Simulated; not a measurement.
Method: DFT PBE, scalar-relativistic, plane waves, PAW. All cells share a 420 eV cutoff and Γ-centred k meshes spaced about 0.3 Å⁻¹ or finer (0.25 for metals, 2π included). No spin polarisation.

Structures of SiB6, relaxed with PBE:

#1. Space group Cmmm (No. 65), orthorhombic, a = 3.324 Å, b = 5.835 Å, c = 5.895 Å. Si has 8 B at 2.20 Å; around B on a site of symmetry 2 lie 2 B at 1.66 Å, 2 B at 1.81 Å and 2 Si at 2.20 Å; B on a site of symmetry m2m has 7 B at 1.81–1.95 Å.

#2. Space group Pm-3m (No. 221), cubic, a = 4.133 Å. Si is surrounded by 24 B at 3.04 Å (long contacts); around B lie 5 B at 1.65–1.75 Å, 1 B at 2.48 Å and 4 Si at 3.04 Å.

With PBE the energies per atom relative to #1 are: #2 −41 meV.

Question: What do the differences become with r2SCAN (500 eV) at these PBE geometries?

Answer: The order stays #2 < #1.

| cell | group | coarse PBE screen (meV/atom, to 10) | PBE, fine mesh (meV/atom) | r2SCAN at the PBE cell (meV/atom) | r2SCAN pressure (GPa) | gap PBE (eV) | gap r2SCAN (eV) |
| --- | --- | --- | --- | --- | --- | --- | --- |
| #1 | Cmmm | 0 | 0 | 0 | -1.0 | 0.00 | 0.00 |
| #2 | Pm-3m | -20 | -41 | -32 | -0.4 | 0.06 | 0.10 |

Energies count from #1, gaps are read on the mesh, and pressure is positive in compression.

Even the lowest cell shown lies +0.45 eV/atom against the elements' standard structures at this level. Small gaps are read on the mesh alone, and bands can cross between its points. With atoms moved at random, #2 (by 151 meV/atom) fell into a lower structure and #1 came back.

Wall time of the runs, where recorded: r2SCAN single point (2 runs, 7 atoms), 9.2 to 14 s each on one thread; PBE cell relaxation (2 runs, 7 atoms), 13 to 45 s each on one thread; PBE phonon run, 2.4 min on 3 threads. They ran on Intel Xeon at 2.7 GHz. The times give a sense of scale, and aren't a controlled comparison. The hosts were shared with other jobs. The program was a development build.
